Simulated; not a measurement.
## KSn: input and output

input.yaml

```yaml
crystal:
  lattice:
    - [0.0, 3.244217, 3.244217]
    - [3.244217, 0.0, 3.244217]
    - [3.244217, 3.244217, 0.0]
  atoms:
    - { symbol: K, position: [0.0, 0.0, 0.0] }
    - { symbol: Sn, position: [0.5, 0.5, 0.5] }
  symmetry: { tolerance: 0.0003 }
kpoints:
  mp_grid: { grid: [9, 9, 9], shift: [0, 0, 0] }
  band_path:
    path:
      - [0.0, 0.0, 0.0]
      - [0.5, 0.0, 0.5]
      - [0.625, 0.25, 0.625]
      - [0.375, 0.375, 0.75]
      - [0.0, 0.0, 0.0]
      - [0.5, 0.5, 0.5]
      - [0.5, 0.25, 0.75]
      - [0.5, 0.0, 0.5]
    npoints: 8
magnetization:
  spin_polarized: false
scf:
  occupations: { method: fermi_dirac }
  lower_state_search: "off"
  max_iter: 200
hamiltonian:
  pseudopotentials: { kind: paw }
  xc: pbe
basis:
  ecutwfc: 420
  fft_grid_basis: typed
output:
  forces: true
  stress: true
  eigenvalues: true
  bader: true
  populations: true
  elf: true
  write_potential: true
  volumetric_format: npy
  dos:
    e_range: [-12, 8]
    de: 0.05
    projected: { site_lists: { K: [K], Sn: [Sn] } }
checkpoint:
  read: saved_state
```

The run starts from an earlier solution of this cell. 

Parts of the output:

```
Pseudopotentials: kind: paw
Pseudopotential: K, paw, valence charge 9, recommended cutoff 420 eV (normal), K.paw
Pseudopotential: Sn, paw, valence charge 14, recommended cutoff 420 eV (normal), Sn.paw
Functional definition: PBE
  exchange = pbe_x(kappa = kappa, mu = beta*pi^2/3)
  correlation = pbe_c(beta = beta)
Crystal: 2 atoms, lattice volume = 68.290 Å³
Basis set: ecut = 420 eV, 1363 PW (Γ), exchange–correlation on 64×64×64 points (8 copies of the dense FFT grid, shifted against one another)
Bands: 16, of which v1, the nominal top of the filled ones, is band 12 counted from 1 (11 counted from 0)
Symmetry: 48 space group operations
Space group: Fm-3m (ITA 225), of the structure as read, at distance tolerance 1.2e-3 Å
k-points: 35 of 729
Initial density: read from a saved state, or passed on in memory by an earlier SCF of this step, an earlier step, the calling program or the single point that the run made first
Functional: x = pbe(κ = 0.804, μ = 0.2195), c = pbe(β = 0.0667)
SCF iter   1: F=—  Δρ=2.82e-4  dr2=3.84e-5
SCF iter   2: F=—  Δρ=1.52e-4  dr2=1.34e-5
SCF iter   3: F=—  Δρ=3.43e-5  dr2=1.14e-6
SCF iter   4: F=—  Δρ=1.08e-5  dr2=1.42e-7
SCF iter   5: F=-7560.7833 eV  Δρ=3.45e-6  dr2=1.09e-8
Free energy (F): -7560.7833 eV
Harris-Foulkes:  -7560.7833 eV  (|F-HF|=4.09e-9)
Internal energy: -7560.7116 eV  (E = F + TS)
E sigma→0 (E₀):  -7560.7475 eV
Entropy (-TS):   -0.0717 eV (-35.848 meV/atom)
Fermi energy:    6.3225 eV
--- Per-component energies (eV) ---
  E_band       = -231.5968
  E_kinetic    = 442.0446
  E_local      = -1658.1380  (includes V_loc(G=0)·N_el)
  E_nonlocal   = -19.5845
  E_hartree    = 823.0413
  E_xc         = -517.8202
  E_vxc        = -260.8481  (∫ρ·V_xc dr)
  E_paw        = -4916.2840  (= ΣΔE_a)
  E_vpaw       = -381.1534  (= ΣTr[D̂ρ^β])
  E_aug_tail   =  0.0000  (compensation charges beyond the density's cutoff)
  E_ewald      = -1713.9708
  E_smearing   = -0.0717  (= −TS)
--- Stress (GPa, compression-positive) ---
        5.7267       0.0000       0.0000
        0.0000       5.7267       0.0000
        0.0000       0.0000       5.7267
  P = ⅓ Tr σ = 5.7267 GPa (57.267 kbar)
--- Löwdin populations: 2 sites ---
  site symbol       q [e]
     0      K      8.3538
     1     Sn     14.5570
  spilling = 0.0039 (of n_electrons = 23.0000)
--- Bader charges: 2 sites ---
  site symbol  charge [e]  shift [e]
     0      K      0.5943     0.0000
     1     Sn     -0.5943     0.0000
```

Origin: a known structure type with other elements, at an estimated volume, so it need not be a known compound.

Time and hardware: the run behind this (2 atoms in its input) took 11 s of wall time on one thread (processor not recorded). The program was a development build.
